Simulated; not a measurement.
Calculated with an electronic-structure code: NiP, settings compared

Input:

```yaml
crystal:
  lattice:
    - [0.0, 2.67935662, 2.67935662]
    - [2.67935662, 0.0, 2.67935662]
    - [2.67935662, 2.67935662, 0.0]
  atoms:
    - { symbol: Ni, position: [0.0, 0.0, 0.0] }
    - { symbol: P, position: [0.25, 0.25, 0.25] }
kpoints:
  mp_grid: { grid: [6, 6, 6], shift: [0, 0, 0] }
magnetization:
  spin_polarized: true
scf:
  occupations: { method: fermi_dirac }
hamiltonian:
  pseudopotentials: { kind: paw }
  xc: pbe
  hubbard:
    projectors: all-electron-ortho-atomic
    sites: [{ species: Ni, l: d, u_eff: 4.54 }]
basis:
  ecutwfc: 420
output:
  forces: true
  stress: true
  eigenvalues: true
```

Run with:

```bash
dft run input.yaml --threads 1 --pin off --max-ram 2560MiB --backend cpu --events-out ev --progress --plain --runs-dir out
```

Origin of the cell: a known structure type with other elements, at an estimated volume, so it need not be a known compound.

The smearing width isn't typed, so it takes its default of 0.1 eV.

Output of this run (shortened):

```
Ni: projections on atomic orbitals take those of the free atom [Ne] 3s2 3p6 3d8 4s2, of charge +0.00 (hamiltonian.pseudopotentials.projection_atoms); the dataset's partial waves leave at most […]
P: projections on atomic orbitals take those of the free atom [Ne] 3s2 3p3, of charge +0.00 (hamiltonian.pseudopotentials.projection_atoms); the dataset's partial waves leave at most 1.0e-7 o […]
band count auto-derived: 17 (N_el = 23.0; filled up to band 12; 16 by the electrons, moments and atoms)
Pseudopotentials: kind: paw
Pseudopotential: Ni, paw, valence charge 18, recommended cutoff 420 eV (normal), Ni.paw
Pseudopotential: P, paw, valence charge 5, recommended cutoff 420 eV (normal), P.paw
Functional definition: PBE
  exchange = pbe_x(kappa = kappa, mu = beta*pi^2/3)
  correlation = pbe_c(beta = beta)
Crystal: 2 atoms, lattice volume = 38.470 Å³
Basis set: ecut = 420 eV, 749 PW (Γ), exchange–correlation on 54×54×54 points (8 copies of the dense FFT grid, shifted against one another)
Bands: 17, of which v1, the nominal top of the filled ones, is band 12 counted from 1 (11 counted from 0)
[… 7 lines left out …]
Initial density: superposition of atomic densities (chi_scale 0.1, normalization cell, long waves kept (reshape's long-wave potential 0.00 eV rms))
Functional: x = pbe(κ = 0.804, μ = 0.219515), c = pbe(β = 0.066725)
SCF iter   1: F=—  HF=-6595.016838 eV  Δρ=1.07e-1  dr2=1.51e1  dr2_m=0.00e0  M=0.000 μB ∫|m|=0.000 μB
SCF iter   2: F=—  HF=-6596.471289 eV  Δρ=1.72e-1  dr2=3.30e1  dr2_m=0.00e0  M=0.000 μB ∫|m|=0.000 μB  defer=3  recentre
SCF iter   3: F=—  HF=-6591.471270 eV  Δρ=7.92e-2  dr2=2.68e-1  dr2_m=1.90e0  M=2.130 μB ∫|m|=2.130 μB
SCF iter   4: F=—  HF=-6592.696596 eV  Δρ=6.58e-2  dr2=8.68e-1  dr2_m=8.18e-1  M=0.687 μB ∫|m|=0.688 μB  defer=6
SCF iter   5: F=—  HF=-6592.814628 eV  Δρ=4.37e-2  dr2=2.74e-1  dr2_m=5.24e-1  M=0.618 μB ∫|m|=0.618 μB  defer=5
[… 6 lines left out …]
SCF iter  12: F=—  HF=-6593.089002 eV  Δρ=1.65e-4  dr2=4.17e-5  dr2_m=0.00e0  M=0.000 μB ∫|m|=0.000 μB
SCF iter  13: F=—  HF=-6593.089046 eV  Δρ=5.95e-4  dr2=3.60e-4  dr2_m=0.00e0  M=0.000 μB ∫|m|=0.000 μB  recentre
SCF iter  14: F=—  HF=-6593.089006 eV  Δρ=1.07e-4  dr2=1.74e-5  dr2_m=0.00e0  M=0.000 μB ∫|m|=0.000 μB
SCF iter  15: F=—  HF=-6593.089008 eV  Δρ=3.97e-5  dr2=1.81e-6  dr2_m=0.00e0  M=0.000 μB ∫|m|=0.000 μB
SCF iter  16: F=-6593.089008 eV  HF=-6593.089008 eV  Δρ=4.85e-6  dr2=5.78e-8  dr2_m=0.00e0  M=0.000 μB ∫|m|=0.000 μB
SCF 1 converged in 16 iterations: F = -6593.089008 eV  dr2 = 5.78e-8
SCF converged after 16 iterations
Magnetization: 0.0000 μB (11.5000 up, 11.5000 down)
Absolute magnetization: 0.0000 μB (∫|ρ↑−ρ↓|)
Spin contamination: 0.0000 ħ² per cell (⟨S²⟩ above its minimum at these occupations)
Per-site moments (μB) at R_I (Å): [(0.0, 0.957161), (0.0, 0.957161)]
Free energy (F): -6593.089008 eV
Harris-Foulkes:  -6593.089008 eV  (|F-HF|=2.54e-8)
Internal energy: -6593.040794 eV  (E = F + TS)
E sigma→0 (E₀):  -6593.064901 eV
Entropy (-TS):   -0.048214 eV (-24.107 meV/atom)
Fermi energy:    7.089100 eV
--- Per-component energies (eV) ---
  E_band       = -466.944685
  E_kinetic    = 349.987680
  E_local      = -5091.384227  (includes V_loc(G=0)·N_el)
  E_nonlocal   = 676.030268
  E_hartree    = 2162.444677
  E_xc         = -142.871298
  E_vxc        = -165.538171  (∫ρ·V_xc dr)
  E_hubbard    = 2.150817  (on-site DFT+U / exact-exchange correction)
  E_vhub       = -15.930076  (the Hubbard potential's part of the band-sum identity)
  E_paw        = -2205.582610  (= ΣΔE_a)
  E_vpaw       = -545.015344  (= ΣTr[D̂ρ^β])
  E_aug_tail   = 0.000529  (compensation charges beyond the density's cutoff)
  E_ewald      = -2343.816631
  E_smearing   = -0.048214  (= −TS)
  Σ components = -6593.089008   (vs F -6593.089008, Δ=0.00e0)
--- Forces (eV/Å), atoms counted from 1 ---
  atom   1  Ni    -0.000000     0.000000    -0.000000
  atom   2  P     -0.000000    -0.000000    -0.000000
  max |Σ_I F_I| component: 2.78e-16 eV/Å
--- Stress (GPa, compression-positive) ---
      -14.308356      -0.000000       0.000000
       -0.000000     -14.308356      -0.000000
        0.000000      -0.000000     -14.308356
  P = ⅓ Tr σ = -14.3084 GPa (-143.084 kbar)
Occupation matrices written to <dir>
```

The same input was run again with these changes:

1. `kpoints.mp_grid.grid` [6, 6, 6] → [4, 4, 4]; `hamiltonian.hubbard` { projectors: all-electron-ortho-atomic, sites: [{ species: Ni, l: d, u_eff: 4.54 }] } → { sites: [{ species: Ni, l: d, u_eff: 4.0 }], double_counting: amf }
2. `magnetization` { spin_polarized: true } → { spin_polarized: true } (starts: small); typed moments: Ni1 0.2, P2 0.2
3. `scf.n_extra_bands` default → 8
4. `kpoints.mp_grid.shift` [0, 0, 0] → [0.5, 0.5, 0.5]; `hamiltonian.dispersion` default → d3bjatm

```tsv
run	end	SCF iterations	P (GPa)	max force component (eV/Å)	moment (μB)	ΔE(σ→0) (meV/atom)
base	converged	16	-14.31	0.000	0.00	0
1	converged	19	-13.59	0.000	0.00	–
2	converged	18	-14.31	0.000	0.00	0.00
3	converged	16	-14.31	0.000	0.00	0.00
4	converged	15	-15.64	0.044	0.00	–
```

Energies are compared only where functional, datasets, charge and starting cell are the same.

Not properties of the system: run 1 (too coarse or loose: `kpoints.mp_grid.grid` = [4, 4, 4]).

Caveats of the base run: no moments, though an odd count or open d shells may carry them; spin is on but no moment was typed; the k mesh is coarse if the cell is a metal.

Run 2: a starting moment was lost.
Run 4: the k mesh keeps only part of the crystal's symmetry.

The base run took 3.3 s on 1 thread of Arm Neoverse V2, on a shared host, peak memory 0.3 GiB, from the program's own first density.
